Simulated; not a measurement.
Computed with DFT PBE, scalar-relativistic, plane waves, PAW. The screen uses 420 eV, coarse Γ-centred meshes (up to 0.6 Å⁻¹ on the start cell), Gaussian smearing of 0.2 eV, tolerances of 0.08 eV/Å and 0.8 GPa and 16 steps at most, with the symmetry of each start kept. No spin polarisation. Energies are free energies per atom, good to about 0.1 eV/atom between metallic cells, end volumes are rough, and groups of ends are read at 0.1 Å.

Two unrelaxed guesses for Ge₄S₃:

A.

```xyz
7
Lattice="5.4144 0.0000 0.0000 0.0000 5.4144 0.0000 0.0000 0.0000 5.4144" Properties=species:S:1:pos:R:3 pbc="T T T"
Ge    3.9188    1.4956    1.4956
Ge    1.4956    3.9188    1.4956
Ge    1.4956    1.4956    3.9188
Ge    3.9188    3.9188    3.9188
S     0.0000    0.0000    2.7072
S     2.7072    0.0000    0.0000
S     0.0000    2.7072    0.0000
```

B.

```xyz
7
Lattice="5.2000 0.0000 0.0000 0.0000 5.2000 0.0000 0.0000 0.0000 5.2000" Properties=species:S:1:pos:R:3 pbc="T T T"
Ge    4.0040    4.0040    1.1960
Ge    1.1960    4.0040    4.0040
Ge    1.1960    1.1960    1.1960
Ge    4.0040    1.1960    4.0040
S     2.6000    0.0000    2.6000
S     0.0000    2.6000    2.6000
S     2.6000    2.6000    0.0000
```

**Question.** Does the order of the two change on relaxation?

**Answer.** As given, A is lower by 0.24 eV/atom. Relaxed, both fall into the same structure. A goes from P-43m at 22.7 Å³/atom to P-43m at 22.2 Å³/atom and gains 0.11 eV/atom. B goes from P-43m at 20.1 Å³/atom to P-43m at 22.2 Å³/atom and gains 0.35 eV/atom. The closest pair in A goes from Ge–S at 2.44 Å to Ge–S at 2.54 Å. The closest pair in B goes from Ge–S at 2.32 Å to Ge–S at 2.54 Å. At the end, in A: Ge has 3 S at 2.54 Å and 3 Ge at 2.98 Å; S is surrounded by 4 Ge at 2.54 Å.

Timing: of two of the runs behind this (PBE cell relaxation; inputs of 7 atoms), the shorter needed 17 s of wall time and the longer 19 s, on one thread of Intel Xeon Platinum 8259CL (Skylake/Cascade Lake). Launch command: `dft run input.yaml --threads 1 --pin off --max-ram 2560MiB --backend cpu --events-out ev --progress --plain --runs-dir out`. The hosts were shared with other jobs. The program was a development build.
